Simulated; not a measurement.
fluorite-structured TeO2

The computed numbers are results of PBE, scalar-relativistic (no spin polarisation) in a plane-wave PAW code at 420 eV, Γ-centred 10×10×10 mesh, 0.05 eV Gaussian smearing; PAW files: the program's generated set soft_2.

```
CELL_PARAMETERS angstrom
0.00000 2.69290 2.69290
2.69290 0.00000 2.69290
2.69290 2.69290 0.00000
ATOMIC_POSITIONS crystal
Te 0.00000 0.00000 0.00000
O 0.25000 0.25000 0.25000
O 0.75000 0.75000 0.75000
```

The start was a prototype's sites filled with these elements. The Crystallography Open Database lists the compound in space groups Pbca, P41212, so this is a trial structure.

The cell is relaxed to zero pressure at this level.

Elastic constants come from the stress of slightly strained cells with relaxed atoms, in GPa, Voigt order xx, yy, zz, yz, xz, xy in the Cartesian frame of the vectors above.

Task: Give the elastic tensor.

Result: 
```
325  79  79   0   0   0
 79 325  79   0   0   0
 79  79 325   0   0   0
  0   0   0  44   0   0
  0   0   0   0  44   0
  0   0   0   0   0  44
```

Task: Is the crystal mechanically stable, and what are its polycrystalline moduli?

Result: Stable against homogeneous strain: the smallest eigenvalue of the tensor is 44 GPa. Hill averages: K = 161 GPa, G = 67 GPa, E = 177 GPa, ν = 0.32.

For a cubic crystal three numbers say it all: C11 = 325.3, C12 = 78.6, C44 = 43.6 GPa. K = (C11 + 2C12)/3 = 160.8 GPa. The two shear moduli are C44 and C′ = (C11 − C12)/2 = 123.3 GPa, so Zener's ratio C44/C′ is 0.35: the crystal is stiffest along ⟨100⟩ and softest along ⟨111⟩. The Cauchy pressure C12 − C44 is 35 GPa; pair forces would make it zero if every atom sat on a centre of inversion, which isn't so here, so internal relaxation also enters.

The equation of state, an independent route, gives B0 = 161 GPa, against 161 GPa here.

Run time: 28 s on 2 threads of Arm Neoverse V1, on a shared host, peak memory 0.41 GiB.

No spin–orbit coupling, a notable omission for heavy elements.
